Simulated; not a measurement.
# TePt (F-43m): elastic constants with PBE

Aim: the elastic constants of TePt with PBE.

Program: an electronic-structure code. These are calculated values, not measurements. Logs are shortened: lines on timing, memory, paths and dates and some standing lists are left out, and cuts for length are marked.

## (1) The structure

The structure is cubic, space group F-43m (No. 216). The conventional cell has a = 5.746 Å, b = 5.746 Å, c = 5.746 Å, α = 90.00°, β = 90.00°, γ = 90.00°. Around Te (site symmetry -43m) lie 4 Pt at 2.49 Å. Pt (site symmetry -43m) is surrounded by 4 Te at 2.49 Å.

The cell was built by a generator and needn't be a form met in nature.

## (2) Elastic constants, PBE

The input, input.yaml:

```yaml
crystal:
  lattice:
    - [0.0, 2.87302816, 2.87302816]
    - [2.87302816, 0.0, 2.87302816]
    - [2.87302816, 2.87302816, 0.0]
  atoms:
    - { symbol: Te, position: [0.75, 0.75, 0.75] }
    - { symbol: Pt, position: [0.0, 0.0, 0.0] }
hamiltonian:
  xc: pbe
  pseudopotentials: { kind: paw }
kpoints:
  mp_grid: { grid: [6, 6, 6] }
scf:
  occupations: { method: fermi_dirac, width: 0.05 }
output:
  forces: true
  stress: true
elastic:
  mode: relaxed_ion
  stencil: two_point
```

Potentials or basis: built-in PAW.

The run is started by

```bash
dft run input.yaml --threads 2 --pin off --max-ram 5632MiB --backend cpu --events-out ev --progress --plain --runs-dir out
```

The program printed:

```text
Warning: RAYON_NUM_THREADS=2 ignored (pool sized by the plan → 2); use --threads N
Engine: dft, x86_64-unknown-linux-gnu
Pseudopotentials: kind: paw
Pseudopotential: Te, paw, valence charge 16, recommended cutoff 420 eV (normal), Te.paw
Pseudopotential: Pt, paw, valence charge 18, recommended cutoff 420 eV (normal), Pt.paw
Functional definition: PBE
  parameter kappa = 0.804
  parameter beta = 0.06672455060314922
  exchange = pbe_x(kappa = kappa, mu = beta*pi^2/3)
  correlation = pbe_c(beta = beta)
Crystal: 2 atoms, lattice volume = 47.430 Å³
Basis set: ecut = 420 eV, 941 PW (Γ), exchange–correlation on 60×60×60 points (8 copies of the dense FFT grid, shifted against one another)
Bands: 21, of which v1, the nominal top of the filled ones, is band 17 counted from 1 (16 counted from 0)
Symmetry: 24 space group operations
Space group: F-43m (ITA 216), of the structure as read, at distance tolerance 3.6e-5 Å
k-points: 16 of 216 (time reversal used)
Non-local potential: Te, projectors of the file, l = 0: 2, l = 1: 2, l = 2: 2, l = 3: 2
Non-local potential: Pt, projectors of the file, l = 0: 3, l = 1: 2, l = 2: 2, l = 3: 1
PAW form: soft (Blöchl's): semilocal exchange-correlation on the pseudo side does not see the compensation charge
PAW one-centre angular grid: Te, 590 points (default); XC on 64 Gauss nodes
PAW one-centre angular grid: Pt, 590 points (default); XC on 64 Gauss nodes
Initial density: superposition of atomic densities (neutral atoms: chi_scale 0, normalization atom), corrected by the library's trained network
Initial wavefunctions: pseudopotential atomic-orbital guess
Functional: x = pbe(κ = 0.804, μ = 0.2195149727645171), c = pbe(β = 0.06672455060314922)
SCF iter   1: F=—  HF=-19502.808903 eV  |F-HF|=—  |Δ(HF+E_count)|=         —  Δρ=2.88e-3  dr2=2.93e-3  ethr=1.77e-3  ⟨swp⟩=6.1  Hψ=1681  notcnv=0
preconditioner: auto → none  [insulator: Δε(μ)=0.344 eV  Ē_g=9.830 eV  σ=0.050 eV  W_gap=0.89  n_scr=14 (ndim 8)  ℏωp=21.6 eV  f_vac=0.036  D(μ)=0.65/eV (n_scr^D=0)  ε∞_Penn≈5.8]
SCF iter   2: F=—  HF=-19502.809060 eV  |F-HF|=—  |Δ(HF+E_count)|=   1.57e-4  Δρ=1.81e-3  dr2=1.47e-3  ethr=8.61e-6  ⟨swp⟩=2.4  Hψ=677  notcnv=0  defer=1
SCF iter   3: F=—  HF=-19502.808774 eV  |F-HF|=—  |Δ(HF+E_count)|=   2.87e-4  Δρ=9.09e-4  dr2=1.18e-4  ethr=4.32e-6  ⟨swp⟩=2.0  Hψ=433  notcnv=0  defer=1
SCF iter   4: F=—  HF=-19502.808787 eV  |F-HF|=—  |Δ(HF+E_count)|=   1.29e-5  Δρ=2.29e-4  dr2=8.15e-6  ethr=3.46e-7  ⟨swp⟩=2.0  Hψ=446  notcnv=0  defer=1
SCF iter   5: F=—  HF=-19502.808780 eV  |F-HF|=—  |Δ(HF+E_count)|=   6.50e-6  Δρ=2.97e-5  dr2=2.59e-7  ethr=2.40e-8  ⟨swp⟩=2.1  Hψ=465  notcnv=0  defer=1
SCF iter   6: F=—  HF=-19502.808785 eV  |F-HF|=—  |Δ(HF+E_count)|=   5.17e-6  Δρ=5.99e-6  dr2=9.39e-9  ethr=7.60e-10  ⟨swp⟩=2.0  Hψ=454  notcnv=0  defer=1
SCF iter   7: F=—  HF=-19502.808785 eV  |F-HF|=—  |Δ(HF+E_count)|=   1.21e-8  Δρ=4.98e-7  dr2=7.10e-11  ethr=2.76e-11  ⟨swp⟩=2.0  Hψ=456  notcnv=0  defer=1
SCF iter   8: F=—  HF=-19502.808785 eV  |F-HF|=—  |Δ(HF+E_count)|=  1.24e-10  Δρ=1.41e-7  dr2=6.90e-12  ethr=2.09e-13 (applied; sched 1.00e-12)  ⟨swp⟩=2.0  Hψ=585  notcnv=0  defer=5
SCF iter   9: F=—  HF=-19502.808785 eV  |F-HF|=—  |Δ(HF+E_count)|=    0.00e0  Δρ=5.96e-8  dr2=1.20e-12  ethr=2.03e-14 (applied; sched 1.00e-12)  ⟨swp⟩=2.0  Hψ=523  notcnv=0  defer=5
SCF iter  10: F=-19502.808785 eV  HF=-19502.808785 eV  |F-HF|=0.00e0  |Δ(HF+E_count)|=    0.00e0  Δρ=3.18e-9  dr2=2.18e-15  ethr=1.00e-12  ⟨swp⟩=4.5  Hψ=1464  notcnv=0
SCF 1 converged in 10 iterations: F = -19502.808785 eV  dr2 = 2.18e-15
Crystal: 2 atoms, lattice volume = 47.335 Å³
Symmetry: 8 space group operations
k-points: 30 of 216 (time reversal used)
Initial density: handed on by an earlier stage of this run
Initial wavefunctions: those handed on with the density
iter 1 solved again at ethr=4.20e-8 eV; its pass at ethr=3.10e-3 eV (dr2=1.43e-5 eV) is discarded
SCF iter   1: F=—  HF=-19502.797902 eV  |F-HF|=—  |Δ(HF+E_count)|=         —  Δρ=1.54e-4  dr2=9.95e-6  ethr=4.20e-8  ⟨swp⟩=3.0  Hψ=3679  notcnv=0  defer=6
preconditioner: auto → none  [insulator: Δε(μ)=0.334 eV  Ē_g=9.860 eV  σ=0.050 eV  W_gap=0.88  n_scr=14 (ndim 8)  ℏωp=21.6 eV  f_vac=0.038  D(μ)=0.65/eV (n_scr^D=0)  ε∞_Penn≈5.8]
SCF iter   2: F=—  HF=-19502.797902 eV  |F-HF|=—  |Δ(HF+E_count)|=   3.18e-7  Δρ=1.07e-4  dr2=6.13e-6  ethr=2.93e-8  ⟨swp⟩=2.0  Hψ=856  notcnv=0  defer=6
[... 34 lines left out ...]
SCF iter   1: F=—  HF=-19502.808782 eV  |F-HF|=—  |Δ(HF+E_count)|=         —  Δρ=2.48e-4  dr2=1.01e-5  ethr=2.65e-8  ⟨swp⟩=2.6  Hψ=4825  notcnv=0  defer=8
preconditioner: auto → none  [insulator: Δε(μ)=0.329 eV  Ē_g=9.846 eV  σ=0.050 eV  W_gap=0.88  n_scr=14 (ndim 8)  ℏωp=21.6 eV  f_vac=0.040  D(μ)=0.65/eV (n_scr^D=0)  ε∞_Penn≈5.8]
[... 40 lines left out ...]
SCF iter   1: F=—  HF=-19502.808796 eV  |F-HF|=—  |Δ(HF+E_count)|=         —  Δρ=1.76e-4  dr2=5.08e-6  ethr=1.33e-8  ⟨swp⟩=2.6  Hψ=4834  notcnv=0  defer=8
SCF iter   2: F=—  HF=-19502.808796 eV  |F-HF|=—  |Δ(HF+E_count)|=   5.29e-7  Δρ=7.53e-5  dr2=7.74e-7  ethr=1.33e-8  ⟨swp⟩=2.3  Hψ=1325  notcnv=0  defer=8
SCF iter   3: F=—  HF=-19502.808795 eV  |F-HF|=—  |Δ(HF+E_count)|=   1.31e-6  Δρ=1.51e-5  dr2=5.23e-8  ethr=2.28e-9  ⟨swp⟩=2.6  Hψ=1695  notcnv=0  defer=8
SCF iter   4: F=—  HF=-19502.808795 eV  |F-HF|=—  |Δ(HF+E_count)|=   7.70e-9  Δρ=3.13e-6  dr2=1.21e-9  ethr=1.54e-10  ⟨swp⟩=2.0  Hψ=1535  notcnv=0  defer=8
SCF iter   5: F=—  HF=-19502.808795 eV  |F-HF|=—  |Δ(HF+E_count)|=  5.64e-10  Δρ=4.77e-7  dr2=3.20e-11  ethr=3.55e-12  ⟨swp⟩=2.7  Hψ=1709  notcnv=0  defer=8
SCF iter   6: F=—  HF=-19502.808795 eV  |F-HF|=—  |Δ(HF+E_count)|=  2.91e-11  Δρ=1.24e-7  dr2=1.10e-11  ethr=9.40e-14 (applied; sched 1.00e-12)  ⟨swp⟩=2.1  Hψ=1416  notcnv=0  defer=8
SCF iter   7: F=—  HF=-19502.808795 eV  |F-HF|=—  |Δ(HF+E_count)|=  1.09e-11  Δρ=4.30e-8  dr2=9.72e-13  ethr=3.22e-14 (applied; sched 1.00e-12)  ⟨swp⟩=2.0  Hψ=1267  notcnv=0  defer=8
SCF iter   8: F=-19502.808795 eV  HF=-19502.808795 eV  |F-HF|=3.64e-12  |Δ(HF+E_count)|=    0.00e0  Δρ=1.22e-8  dr2=3.14e-14  ethr=1.00e-12  ⟨swp⟩=5.0  Hψ=3741  notcnv=0
SCF 9 converged in 8 iterations: F = -19502.808795 eV  dr2 = 3.14e-14
relax step   2: F+E_penalty+E_count = -19502.80879451 eV  Δ(F+E_penalty+E_count) = -7.168e-5 eV  max|allowed force component| = 3.820e-6 eV/Å  Δτ_max = 0.0016 Å  (8 SCF iters, accepted)
iter 1 solved again at ethr=1.00e-12 eV; its pass at ethr=3.10e-3 eV (dr2=1.45e-13 eV) is discarded
SCF iter   1: F=—  HF=-19502.808795 eV  |F-HF|=—  |Δ(HF+E_count)|=         —  Δρ=3.40e-8  dr2=1.70e-13  ethr=1.00e-12  ⟨swp⟩=2.2  Hψ=5091  notcnv=0
SCF iter   2: F=—  HF=-19502.808795 eV  |F-HF|=—  |Δ(HF+E_count)|=   4.83e-8  Δρ=2.16e-8  dr2=1.58e-13  ethr=5.00e-16 (applied; sched 1.00e-12)  ⟨swp⟩=3.2  Hψ=2302  notcnv=0
SCF iter   3: F=-19502.808795 eV  HF=-19502.808795 eV  |F-HF|=3.64e-12  |Δ(HF+E_count)|=  3.64e-12  Δρ=1.17e-8  dr2=1.89e-14  ethr=1.00e-12  ⟨swp⟩=3.0  Hψ=3341  notcnv=0
SCF 10 converged in 3 iterations: F = -19502.808795 eV  dr2 = 1.89e-14
SCF converged after 10 iterations
Free energy (F): -19502.808785 eV
Harris-Foulkes:  -19502.808785 eV  (|F-HF|=0.00e0)
Internal energy: -19502.802345 eV  (E = F + TS)
E sigma→0 (E₀):  -19502.805565 eV
Entropy (-TS):   -0.006440 eV (-3.220 meV/atom)
Fermi energy:    13.910332 eV
--- Per-component energies (eV) ---
  E_band       = -498.823386
  E_kinetic    = 826.305002
  E_local      = -3470.343406  (includes V_loc(G=0)·N_el)
  E_nonlocal   = -109.237761
  E_hartree    = 1668.551155
  E_xc         = -388.315743
  E_vxc        = -410.055399  (∫ρ·V_xc dr)
  E_paw        = -14118.971606  (= ΣΔE_a)
  E_vpaw       = -672.594149  (= ΣTr[D̂ρ^β])
  E_aug_tail   = 0.000019  (compensation charges beyond the density's cutoff)
  E_ewald      = -3910.790005
  E_smearing   = -0.006440  (= −TS)
  E_closure    = -0.000000  (closes the sum)
  Σ components = -19502.808785   (vs F -19502.808785, Δ=0.00e0)
--- Forces (eV/Å), atoms counted from 1 ---
  atom   1  Te     0.00000000    -0.00000000     0.00000000
  atom   2  Pt     0.00000000     0.00000000     0.00000000
  max |Σ_I F_I| component: 3.52e-16 eV/Å
--- Stress (GPa, compression-positive) ---
       18.255350       0.000000       0.000000
        0.000000      18.255350      -0.000000
        0.000000      -0.000000      18.255350
  P = ⅓ Tr σ = 18.2553 GPa (182.553 kbar)
--- Band table (eV; the first three rows and the last of 16) ---
  k-point 0: bands = ["-84.7236", "-39.0278", "-39.0278", "-39.0278", "-23.8326", "-23.8326", "-23.8326", "-23.8103", "-23.8103", "0.1191", "8.1226", "8.1226", "8.1226", "10.4344", "10.4344", "16.2992", "17.1171", "17.1171", "17.1171", "19.7294", "19.7294"]
  k-point 1: bands = ["-84.7236", "-39.0284", "-39.0278", "-39.0278", "-23.8348", "-23.8330", "-23.8330", "-23.8099", "-23.8099", "0.3667", "7.9090", "8.2272", "8.2272", "10.3990", "10.3990", "14.5889", "16.4595", "16.4595", "17.2353", "20.0109", "20.3512"]
  k-point 2: bands = ["-84.7236", "-39.0297", "-39.0279", "-39.0279", "-23.8391", "-23.8335", "-23.8335", "-23.8092", "-23.8092", "0.9301", "7.5977", "8.4049", "8.4049", "10.4447", "10.4447", "11.9821", "15.3640", "15.3640", "17.2474", "21.0298", "21.0298"]
  k-point 15: bands = ["-84.7235", "-39.0301", "-39.0289", "-39.0283", "-23.8418", "-23.8363", "-23.8346", "-23.8092", "-23.8077", "1.6816", "7.3558", "8.5757", "9.2958", "10.3713", "10.7541", "10.7672", "11.8982", "12.9836", "19.5416", "19.5768", "22.6733"]
--- Elastic constants: 2 strain directions × 2 members + reference (group order 24) ---
  dense FFT box of the reference and of every strained cell: 30×30×30
  strains applied: 11, 23; error gains: componentwise 1.00 (the most a stress slope's error grows in a printed constant), spectral 1.73 (1 for all six strains in a standard setting)
  C = ∂σ_k/∂η_j (tension-positive GPa; Voigt order 11 22 33 23 13 12):
       160.453    178.044    178.044      0.000     -0.000     -0.000
       178.044    160.453    178.044      0.000      0.000      0.000
       178.044    178.044    160.453      0.000      0.000     -0.000
        -0.000     -0.000     -0.000    -16.369      0.000      0.000
         0.000      0.000     -0.000     -0.000    -16.369      0.000
         0.000     -0.000      0.000      0.000      0.000    -16.369
  reference stress σ⁰ (GPa):    -18.255    -18.255    -18.255      0.000     -0.000     -0.000
  C* (energy form; C + prestress term) asymmetry max|C*_kj − C*_jk| = 5.684e-14 GPa — a small one proves nothing (zero by symmetry where the batch's group is 432, −43m or m−3m); a large one is finite-difference/SCF noise where every solve meets its electron count
  moduli (Voigt/Reuss/Hill, GPa): K = 172.18/172.18/172.18   G = -13.34/-12.18/-12.76   E = -39.24   ν = 0.538
  mechanically stable: NO (min eigenvalue of sym C = -17.59 GPa)
  strain η (Voigt 11):  stress-route row diagonal C_11 = 160.45 GPa, energy-path curvature d²(F+E_count+ΔE)/dδ²/Ω₀ = 160.57 GPa
         δ    σ_11 (GPa)             F (eV)   n_scf  n_hpsi   n_pw
    -2.000e-3     -18.5768      -19502.7978946       8   11498    941   relax 0 steps, max|allowed force component| 2.78e-17 eV/Å
     2.000e-3     -17.9350      -19502.8194997       5    9459    941   relax 0 steps, max|allowed force component| 2.78e-17 eV/Å
  strain η (Voigt 23):  stress-route row diagonal C_44 = -16.37 GPa, energy-path curvature d²(F+E_count+ΔE)/dδ²/Ω₀ = -7.25 GPa
         δ    σ_23 (GPa)             F (eV)   n_scf  n_hpsi   n_pw
    -2.000e-3       0.0327      -19502.8087945       3   11126    941   relax 3 steps, max|allowed force component| 1.09e-6 eV/Å
     2.000e-3      -0.0327      -19502.8087945       3   11142    941   relax 2 steps, max|allowed force component| 3.82e-6 eV/Å
```

It took 20 s on 2 threads of Intel Xeon at 2.70GHz, shared host; peak memory 0.42 GiB.

Results:

- Free energy: -19502.8088 eV
- Pressure: 18.3 GPa
- Band gap on the k mesh: none (metal or under the smearing width)
- Elastic constants C11, C12, C44: 160, 178, -16 GPa
- Voigt bulk modulus: 172 GPa

Levels at points of the mesh, in eV from the Fermi level:
```tsv
k point	band 13	band 14	band 15	band 16	band 17	band 18	band 19	band 20	band 21
(0.00, 0.00, 0.00)	-5.79	-3.48	-3.48	2.39	3.21	3.21	3.21	5.82	5.82
(0.00, 0.00, -0.50)	-5.44	-3.36	-3.36	-3.10	0.91	0.91	3.26	7.26	7.26
(0.00, -0.50, -0.50)	-4.59	-3.41	-3.19	-3.06	-1.61	-1.61	4.49	4.49	11.52
```

Elastic tensor in Voigt notation (GPa, in the Cartesian axes of the cell as first typed):
```
160 178 178   0   0   0
178 160 178   0   0   0
178 178 160   0   0   0
  0   0   0 -16   0   0
  0   0   0   0 -16   0
  0   0   0   0   0 -16
```

Caveat: the cell is more than 3 GPa from zero pressure, which shifts response properties; the elastic tensor has a negative eigenvalue, so either the cell is unstable as it stands or the mesh is too thin; so large a pressure means that the cell lies far from this level's equilibrium, or that cutoff or potentials fall short.
